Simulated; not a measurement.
All numbers below come from an electronic-structure code, DFT PBE, scalar-relativistic, plane waves, PAW. All cells share a 420 eV cutoff and Γ-centred k meshes spaced about 0.3 Å⁻¹ or finer (0.25 for metals, 2π included). No spin polarisation.

All energies are static (0 K, no zero-point motion).

Two relaxed structures of ScGa5:

A.

```
Sc Ga
1.0
     2.05799   -6.05398    0.00000
     2.05799    6.05398    0.00000
     0.00000    0.00000    4.33051
Sc Ga
1 5
Direct
  0.00000 0.00000 0.00000
  0.50000 0.50000 0.50000
  0.32801 0.67199 0.00000
  0.82957 0.17043 0.50000
  0.67199 0.32801 0.00000
  0.17043 0.82957 0.50000
```

B.

```
Sc Ga
1.0
     4.57155    0.00000    0.00000
    -2.28577    3.95907    0.00000
     0.00000    0.00000    5.93739
Sc Ga
1 5
Direct
  0.00000 0.00000 0.50000
  0.33333 0.66667 0.76533
  0.66667 0.33333 0.76533
  0.66667 0.33333 0.23467
  0.33333 0.66667 0.23467
  0.00000 0.00000 0.00000
```

Question: Which form is favoured at zero pressure, and by what margin per atom?

Answer: B is lower, by 14 meV/atom. A has Sc and Ga ordered on fcc sites, space group Cmmm (No. 65), 18.0 Å³/atom and no gap on its mesh; B has space group P6/mmm (No. 191), 17.9 Å³/atom and no gap. Counting all near atoms (those within 1.25 times the shortest distance at each site; a slash parts the counts of unlike sites), A has Sc 12, Ga 12 and B has Sc 14, Ga 11/14. Both come from trial cells of a structure search, whose lowest cell (P4/mmm, 18.7 Å³/atom) lies 14 meV/atom below the lower of the two.

The k mesh leaves some 4 meV/atom of noise in the energy of each metallic cell. Trial moments fell under 0.15 μB along the way in Cmmm and P6/mmm; another start might hold them. Cells relaxed within their symmetry can be saddle points. Some structure types and database cells were kept out of the candidates from the start, so a known form may be missing.

Wall times with 6 atoms in the input, where recorded: PBE single point (2 runs), 25 s each; PBE cell relaxation (3 runs), 1.7 to 7.5 min each. They ran on one thread of Arm Neoverse V2. Launch command: `dft run input.yaml --threads 1 --pin off --max-ram 2560MiB --backend cpu --events-out ev --progress --plain --runs-dir out`. This isn't a like-for-like benchmark. The hosts were shared with other jobs. The program was a development build.
